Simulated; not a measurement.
Si started on a Li site in rocksalt LiF, 64 atoms, charge +3

All numbers come from an electronic-structure code (PAW, plane waves, no spin–orbit coupling) at the single k point (¼, ¼, ¼) without its symmetry partners. The atoms were relaxed with PBEsol in a fixed cell; other functionals are single points on those atoms unless said otherwise. The valence top and gap of the host come from its small cell on a dense mesh, with the band extrema sought between the mesh points, lined up by the mean potential, PBEsol gap 9.05 eV, HSE06 gap 11.54 eV. The charge correction uses an assumed dielectric constant of 9.0.

Relaxed structure:

```
F Li Si
1.0
     8.01519    0.00000    0.00000
     0.00000    8.01519    0.00000
     0.00000    0.00000    8.01519
F Li Si
32 31 1
Direct
  0.25320 0.99967 0.00040
  0.25666 0.99965 0.50040
  0.25666 0.49965 0.00040
  0.28724 0.49964 0.50045
  0.74693 0.99968 0.00043
  0.74349 0.99967 0.50042
  0.74348 0.49968 0.00041
  0.71292 0.49965 0.50043
  0.00006 0.25282 0.00039
  0.00008 0.25622 0.50037
  0.00007 0.74651 0.00042
  0.00010 0.74308 0.50042
  0.50006 0.25627 0.00039
  0.50007 0.28681 0.50042
  0.50008 0.74309 0.00044
  0.50008 0.71248 0.50047
  0.00005 0.99965 0.25353
  0.00008 0.99966 0.74728
  0.00007 0.49967 0.25698
  0.00009 0.49965 0.74381
  0.50005 0.99969 0.25701
  0.50008 0.99966 0.74384
  0.50005 0.49967 0.28759
  0.50009 0.49962 0.71328
  0.25445 0.25406 0.25480
  0.25446 0.25404 0.74598
  0.25447 0.74526 0.25482
  0.25450 0.74526 0.74603
  0.74565 0.25408 0.25480
  0.74569 0.25406 0.74601
  0.74566 0.74528 0.25486
  0.74570 0.74527 0.74604
  0.00006 0.99964 0.00044
  0.00008 0.99965 0.50040
  0.00007 0.49968 0.00042
  0.00010 0.49964 0.50038
  0.50009 0.99968 0.00040
  0.50007 0.99969 0.50041
  0.50007 0.49967 0.00035
  0.24622 0.24581 0.00035
  0.23318 0.23275 0.50035
  0.24625 0.75350 0.00041
  0.23323 0.76652 0.50044
  0.75389 0.24584 0.00041
  0.76697 0.23280 0.50039
  0.75391 0.75352 0.00047
  0.76699 0.76655 0.50049
  0.24622 0.99963 0.24654
  0.24624 0.99969 0.75424
  0.23319 0.49962 0.23351
  0.23319 0.49964 0.76728
  0.75387 0.99966 0.24659
  0.75395 0.99971 0.75429
  0.76694 0.49968 0.23354
  0.76700 0.49968 0.76730
  0.00003 0.24581 0.24652
  0.00009 0.24581 0.75423
  0.00007 0.75348 0.24660
  0.00013 0.75351 0.75428
  0.50002 0.23280 0.23350
  0.50007 0.23281 0.76725
  0.50006 0.76652 0.23358
  0.50013 0.76656 0.76731
  0.50008 0.49965 0.50043
```

Chemical potentials μ are those of reference phases of the elements at zero temperature by the same functional (the usual solids, diamond for C, grey Sn, and the molecules H2, N2, O2, F2, Cl2, Br2 and S8).

| functional | E(defect) − E(host) − Σ nμ + q·E_VBM (eV) | monopole (eV) | alignment (eV) | formation energy at E_F = VBM (eV) | moment (μB) | wall time, shared host |
| --- | --- | --- | --- | --- | --- | --- |
| PBEsol | -11.20 | 2.55 | 0.71 | -7.94 | 0 (no spin) | 24 s on 8 threads of Platinum 8259CL (relaxation) |
| HSE06 | -15.69 | 2.55 | 0.73 | -12.41 | 0 (no spin) | 73 s on 8 threads of Platinum 8259CL |

Q: How does the monopole term follow by hand for this cubic cell?

A: q²·α·e²/(4πε₀)/(2εL) with the Madelung constant α = 2.837 and e²/4πε₀ = 14.40 eV·Å: 9 × 2.837 × 14.40 / (2 × 9.0 × 8.015) = 2.55 eV.

HSE06 one-electron levels near the gap (the ten most localised at most), from the host's valence top, not corrected for the charge's images:

| level (eV) | spin | filling | atoms sharing it | element of the atom with most weight |
| --- | --- | --- | --- | --- |
| -0.18 | both | 2.00 | 20.1 | spread |
| -0.13 | both | 2.00 | 19.4 | spread |
| -0.13 | both | 2.00 | 19.4 | spread |
| -0.05 | both | 2.00 | 12.4 | F |
| 0.04 | both | 2.00 | 24.5 | spread |
| 0.07 | both | 2.00 | 15.1 | F |
| 0.07 | both | 2.00 | 15.1 | F |
| 0.11 | both | 2.00 | 22.1 | spread |
| 0.11 | both | 2.00 | 22.1 | spread |
| 10.92 | both | 0.00 | 16.5 | Si |

All elements are taken at their own reference at once; growth conditions shift these energies, within the limits that competing phases set.

One k point and a cell of this size can leave errors of several tenths of an eV in such numbers.
